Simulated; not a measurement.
Cs started on a Pb site and Pb started on a Cs site, 5.09 Å apart on the ideal sites in cubic perovskite CsPbBr3, 40 atoms, charge 0

Level of theory: DFT, PBEsol, PAW, plane waves.

Command:

```sh
dft run in.yaml --threads 8 --pin off --max-ram 118750MiB --runs-dir r --events-out ev --progress --plain --backend cuda --devices 0, --max-vram 170GiB
```

The input less its lattice and atoms:

```yaml
crystal:
  symmetry: { detect: false }
kpoints:
  mp_grid: { grid: [1, 1, 1], shift: [0.25, 0.25, 0.25] }
hamiltonian:
  xc: pbesol
scf:
  occupations: { method: fermi_dirac, width: 0.01 }
relax:
  f_tol: 0.03
  max_steps: 80
  escape_saddle: false
  adjacent_minimum: "off"
output:
  forces: true
  eigenvalues: true
  populations: true
```

Start:

```xyz
40
Lattice="11.7633 0.0000 0.0000 0.0000 11.7633 0.0000 0.0000 0.0000 11.7633" Properties=species:S:1:pos:R:3 pbc="T T T"
Pb   11.7504    0.0003   11.7377
Pb    2.9539    2.9144    8.8276
Pb    2.9627    8.8070    2.9559
Pb    2.9064    8.8285    8.8195
Pb    8.8169    2.9442    2.9547
Pb    8.8286    2.9473    8.8488
Pb    8.7973    8.8339    2.9359
Pb    8.8521    8.8110    8.8532
Cs   11.7596    0.0494    5.8953
Cs   11.7514    5.8807   11.7595
Cs    0.0453    5.8973    5.8934
Cs    5.8981   11.7384    0.0071
Cs    5.8822   11.7569    5.8611
Cs    5.8665    5.8732    0.0182
Cs    5.8980    5.8900    5.8454
Cs    2.9672    2.9392    2.9406
Br    2.9227    2.9500    0.0053
Br    2.9272    2.9653    5.8571
Br    2.9363    8.8574   11.7500
Br    2.9669    8.8301    5.9112
Br    8.8191    2.9052    0.0016
Br    8.8192    2.9406    5.8926
Br    8.8135    8.8208   11.7614
Br    8.8287    8.8113    5.8700
Br    0.0387    2.9530    2.9317
Br    0.0017    2.9115    8.7927
Br    0.0266    8.8270    2.9553
Br    0.0160    8.8368    8.8164
Br    5.8634    2.9663    2.9235
Br    5.8668    2.9659    8.8038
Br    5.9085    8.8276    2.9657
Br    5.9152    8.8079    8.8421
Br    2.9218    0.0057    2.9209
Br    2.9478   11.7453    8.7975
Br    2.9480    5.9098    2.9310
Br    2.9099    5.9075    8.8177
Br    8.8222    0.0022    2.9348
Br    8.8018    0.0041    8.8291
Br    8.8075    5.8757    2.9332
Br    8.7876    5.8267    8.8014
```

Steps:

```
 step  energy less the first (eV)  largest force component (eV/Å)
start                       0.000                           1.817
    1                      -1.070                           0.294
    2                      -1.543                           0.412
    3                      -2.063                           0.666
    4                      -2.597                           0.737
    5                      -2.913                           0.373
    6                      -3.198                           0.166
    7                      -3.520                           0.170
    8                      -3.799                           0.257
    9                      -3.991                           0.253
   10                      -4.215                           0.252
   11                      -4.452                           0.126
   12                      -4.702                           0.141
   13                      -4.897                           0.102
   14                      -5.008                           0.066
   15                      -5.060                           0.096
   16                      -5.083                           0.090
   17                      -5.091                           0.059
   18                      -5.108                           0.053
   19                      -5.134                           0.026
   20                      -5.134                           0.026
   21                      -5.152                           0.028
   22                      -5.158                           0.080
   23                      -5.188                           0.044
   24                      -5.194                           0.052
   25                      -5.198                           0.042
   26                      -5.201                           0.021
   27                      -5.201                           0.021
```

A structure on the way, about -1.54 eV from the start:

```xyz
40
Lattice="11.7633 0.0000 0.0000 0.0000 11.7633 0.0000 0.0000 0.0000 11.7633" Properties=species:S:1:pos:R:3 pbc="T T T"
Pb    0.0681    0.0861    0.0542
Pb    2.9522    2.9357    8.8431
Pb    2.9434    8.8473    2.9502
Pb    2.9343    8.8155    8.8195
Pb    8.8532    2.9474    2.9552
Pb    8.8204    2.9457    8.8289
Pb    8.8134    8.8206    2.9546
Pb    8.8193    8.8174    8.8345
Cs    0.0211    0.0709    5.8704
Cs    0.0177    5.8594    0.0262
Cs    0.0659    5.8633    5.8585
Cs    5.8801   11.7580    0.0253
Cs    5.8503    0.0150    5.8344
Cs    5.8361    5.8410    0.0314
Cs    5.8843    5.8677    5.8349
Cs    2.9867    2.9716    2.9698
Br    2.7183    2.7578   11.6350
Br    2.9010    2.9610    6.0799
Br    2.8136    8.9782   11.7534
Br    2.9539    8.8378    5.9020
Br    8.9555    2.7811   11.7532
Br    8.8327    2.9136    5.8980
Br    8.9355    8.9290   11.7620
Br    8.8427    8.8269    5.8868
Br   11.6497    2.7634    2.7342
Br   11.7483    2.7830    8.9261
Br   11.7624    8.9389    2.8343
Br    0.0034    8.9489    8.9356
Br    6.0989    2.9570    2.8990
Br    5.8903    2.9428    8.8234
Br    5.9085    8.8430    2.9465
Br    5.9004    8.8227    8.8589
Br    2.7238   11.6448    2.7203
Br    2.8343   11.7530    8.9162
Br    2.9393    6.0834    2.9086
Br    2.8848    5.9009    8.8352
Br    8.9414   11.7485    2.8182
Br    8.9234   11.7494    8.9429
Br    8.8210    5.8931    2.9102
Br    8.8239    5.8713    8.8290
```

End:

```xyz
40
Lattice="11.7633 0.0000 0.0000 0.0000 11.7633 0.0000 0.0000 0.0000 11.7633" Properties=species:S:1:pos:R:3 pbc="T T T"
Pb   11.7479    1.5795    0.6684
Pb    2.8287    2.8307    9.0211
Pb    2.9262    8.8385    2.9687
Pb    2.9636    8.8340    8.8418
Pb    8.6389    2.9617    2.7919
Pb    8.8175    2.8519    8.7873
Pb    8.8283    8.7906    2.8742
Pb    8.9247    8.7472    8.7685
Cs   11.5918    0.0743    5.6309
Cs    0.0564    6.4534   11.3998
Cs    0.4749    5.9641    5.7848
Cs    6.0298   11.0149   11.6769
Cs    5.9686   11.3522    6.3932
Cs    5.8696    5.8026    0.0214
Cs    6.1642    5.8370    6.2295
Cs    3.4304    2.7423    3.1713
Br    2.0653    3.5455    0.1481
Br    2.2565    2.7167    6.2600
Br    3.2817    8.3467    0.0263
Br    2.7354    9.4373    5.9011
Br    9.5198    3.6017    0.0025
Br    8.3541    2.4661    5.8599
Br    8.5933    8.2919   11.7060
Br    8.9385    9.1691    5.8224
Br   11.6284    3.0720    3.1840
Br   11.7480    1.9200    9.1636
Br   11.7413    8.0949    2.9160
Br    0.0467    9.1133    8.8766
Br    6.2012    2.4738    1.3370
Br    5.9334    3.4036    8.9632
Br    5.8915    9.5323    3.1616
Br    5.9400    8.4381    8.6783
Br    1.8720   11.6184    2.1427
Br    3.6020   11.7291    9.1615
Br    3.5755    6.1341    3.6652
Br    2.6623    5.8642    8.6486
Br    9.3943    0.0638    2.2776
Br    8.3830   11.6737    9.0612
Br    8.0947    5.9270    3.1507
Br    9.3599    5.7836    8.2927
```

The calculation finished and met its thresholds.

Time: 16 s of wall time on one NVIDIA GB200 with 8 processor threads, on a host shared with other runs; peak host memory 1.9 GiB.

Problem. How much energy did the relaxation gain, and which atom moved most?

Solution. 5.20 eV in 27 steps, from a start with small random displacements (the gain also holds any tilting of the ideal host); atom 1 (Pb) moved 1.72 Å, the median atom 0.60 Å (drift of the whole cell removed).

The one k point has no symmetry partners, which can distort the end along one axis.
